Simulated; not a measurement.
# Formation energy of rocksalt-structured ThSb

Level of theory: DFT, PBE, scalar-relativistic, no spin polarisation; plane waves to 420 eV with PAW datasets, Γ-centred 10×10×10 mesh, 0.05 eV Gaussian smearing. The datasets are the program's generated set soft_2.

The start was a prototype's sites filled with these elements; the Crystallography Open Database holds the compound in this structure.

The structure is cubic, space group Fm-3m (No. 225). Conventional cell: a = 6.370 Å, b = 6.370 Å, c = 6.370 Å, α = 90.00°, β = 90.00°, γ = 90.00°. Th (site symmetry m-3m) has 6 Sb at 3.18 Å as nearest neighbours. Sb (site symmetry m-3m) has 6 Th at 3.18 Å as nearest neighbours. (Shells end 15 % past the nearest neighbour.)

The elements were computed in their standard states with the same datasets, cutoff and functional (metals past bismuth relaxed, though not below 94.5 % of their measured volumes, the rest of the way estimated from pressure and bulk modulus). Absolute energies hang on the potentials; compare differences alone.

Energy of the relaxed cell (2 atoms, smearing extrapolated to zero): -19719.969 eV. Elements, in eV/atom: Th -13233.677, Sb -6484.489.

Question: What is the formation energy?

Answer: [-19719.969 − (1 × -13233.677 + 1 × -6484.489)] / 2 = -0.90 eV/atom, or -87 kJ per mole of atoms.

The value is for 0 K, without zero-point energy. A negative value shows stability against the elements alone, not against other compounds or structures.

The calculation's cell holds 27 valence electrons, an odd number. Without magnetic order each band takes two, so one stays part-filled and the crystal must be a metal. (Only strong correlation, outside this picture, could make a Mott insulator of it.) A formal count (Th⁴⁺, Sb³⁻) leaves 1 electron a formula unit beyond the anions' closed shells. It goes into the bands above the anion p states, which fits the metal found.

No spin–orbit coupling, a notable omission for heavy elements. Spin polarisation wasn't tried.

Timing: 8 of the runs behind this (PBE single point; inputs of 2 atoms) needed 1.4 to 10 s of wall time each (median 1.5 s), on 2 threads (processor not recorded). The program was a development build.
